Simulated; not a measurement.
A plane-wave DFT run (scalar-relativistic PAW potentials unless the input names others): input and command.

```yaml
crystal:
  lattice:
    - [4.0546371995, 0.0, 0.0]
    - [-2.0273185997, 3.5114188179, 0.0]
    - [0.0, 0.0, 4.8724948946]
  atoms:
    - { symbol: B, position: [0.3618820762, 0.0, 0.6666666667] }
    - { symbol: B, position: [0.0, 0.3618820762, 0.3333333333] }
    - { symbol: B, position: [0.6381179238, 0.6381179238, 0.0] }
    - { symbol: F, position: [0.7676321214, 0.0, 0.1666666667] }
    - { symbol: F, position: [0.0, 0.7676321214, 0.8333333333] }
    - { symbol: F, position: [0.2323678786, 0.2323678786, 0.5] }
basis:
  ecutwfc: 420
kpoints:
  mp_grid: { grid: [1, 1, 1] }
hamiltonian:
  xc: pbe
scf:
  occupations: { method: gaussian, width: 0.1 }
  max_iter: 80
output:
  forces: true
  eigenvalues: true
  stress: true
```

```bash
dft run input.yaml --threads 1 --pin off --max-ram 2560MiB --backend cpu --events-out ev --progress --plain --runs-dir out
```

Abridged log:
```
Basis set: ecut = 420 eV, 1361 PW (Γ), exchange–correlation on 60×60×72 points (8 copies of the dense FFT grid, shifted against one another)
Bands: 21, of which v1, the nominal top of the filled ones, is band 15 counted from 1 (14 counted from 0)
Symmetry: 6 space group operations
k-points: 1
SCF iter   1: F=—  HF=-2886.741988 eV  |F-HF|=—  |Δ(HF+E_count)|=         —  Δρ=2.22e-2  dr2=1.71e-1  ethr=1.77e-3  ⟨swp⟩=6.0  Hψ=106  notcnv=0
SCF iter   2: F=—  HF=-2886.725979 eV  |F-HF|=—  |Δ(HF+E_count)|=   1.60e-2  Δρ=1.16e-2  dr2=5.61e-2  ethr=5.70e-4  ⟨swp⟩=1.0  Hψ=29  notcnv=0
SCF iter   3: F=—  HF=-2886.724465 eV  |F-HF|=—  |Δ(HF+E_count)|=   1.51e-3  Δρ=4.19e-3  dr2=6.87e-3  ethr=1.87e-4  ⟨swp⟩=2.0  Hψ=35  notcnv=0
automatic band count: iteration 3 solves 20 bands in place of 21: the levels show a gap, and the empty bands left out lie too high to hold charge; the band table lists the bands solved (type scf.n_extra_bands for more)
SCF iter   4: F=—  HF=-2886.723222 eV  |F-HF|=—  |Δ(HF+E_count)|=   1.24e-3  Δρ=8.57e-4  dr2=3.75e-4  ethr=2.29e-5  ⟨swp⟩=2.0  Hψ=29  notcnv=0
SCF iter   5: F=—  HF=-2886.723517 eV  |F-HF|=—  |Δ(HF+E_count)|=   2.95e-4  Δρ=1.22e-4  dr2=1.19e-5  ethr=1.25e-6  ⟨swp⟩=3.0  Hψ=43  notcnv=0
SCF iter   6: F=—  HF=-2886.723496 eV  |F-HF|=—  |Δ(HF+E_count)|=   2.11e-5  Δρ=2.74e-5  dr2=4.41e-7  ethr=3.98e-8  ⟨swp⟩=2.0  Hψ=28  notcnv=0
automatic band count: iteration 6 solves 19 bands in place of 20: the levels show a gap, and the empty bands left out lie too high to hold charge; the band table lists the bands solved (type scf.n_extra_bands for more)
SCF iter   7: F=-2886.723496 eV  HF=-2886.723496 eV  |F-HF|=4.05e-8  |Δ(HF+E_count)|=   6.83e-7  Δρ=5.70e-6  dr2=1.96e-8  ethr=3.33e-10  ⟨swp⟩=5.0  Hψ=94  notcnv=0
SCF 1 converged in 7 iterations: F = -2886.723496 eV  dr2 = 1.96e-8
SCF converged after 7 iterations
Free energy (F): -2886.723496 eV
Harris-Foulkes:  -2886.723496 eV  (|F-HF|=4.05e-8)
Internal energy: -2886.723496 eV  (E = F + TS)
E sigma→0 (E₀):  -2886.723496 eV
Fermi energy:    4.484433 eV
--- Forces (eV/Å), atoms counted from 1 ---
  atom   1  B     -0.97956181     0.00000000     0.00000000
  atom   2  B      0.48978090    -0.84832541     0.00000000
  atom   3  B      0.48978090     0.84832541     0.00000000
  atom   4  F      0.22146169     0.00000000     0.00000000
  atom   5  F     -0.11073084     0.19179145     0.00000000
  atom   6  F     -0.11073084    -0.19179145     0.00000000
--- Stress (GPa, compression-positive) ---
      -14.964564       0.000000       0.000000
        0.000000     -14.964564       0.000000
        0.000000       0.000000      -0.148286
  P = ⅓ Tr σ = -10.0258 GPa (-100.258 kbar)
```

**Question.** Find the fault.

**Answer.** The fault is one k-point for a small cell (kpoints.mp_grid.grid: [12, 12, 8] → [1, 1, 1], the first being the value of the sound run). Setting it back cures it. The run converged all the same, with an energy at zero smearing 415 meV/atom below the reference's, pressure -10.03 GPa, largest force 0.980 eV/Å, gap on the mesh 3.18 eV, so convergence alone doesn't show that an input is right. A reference run on usual settings, whose relaxation ended at this geometry, converged, and the end of its own relaxation has pressure 0.01 GPa, largest force 0.000 eV/Å, no gap on the mesh.

Time: 0.52 s on 1 thread of Arm Neoverse V1, on a shared host, peak memory 0.25 GiB.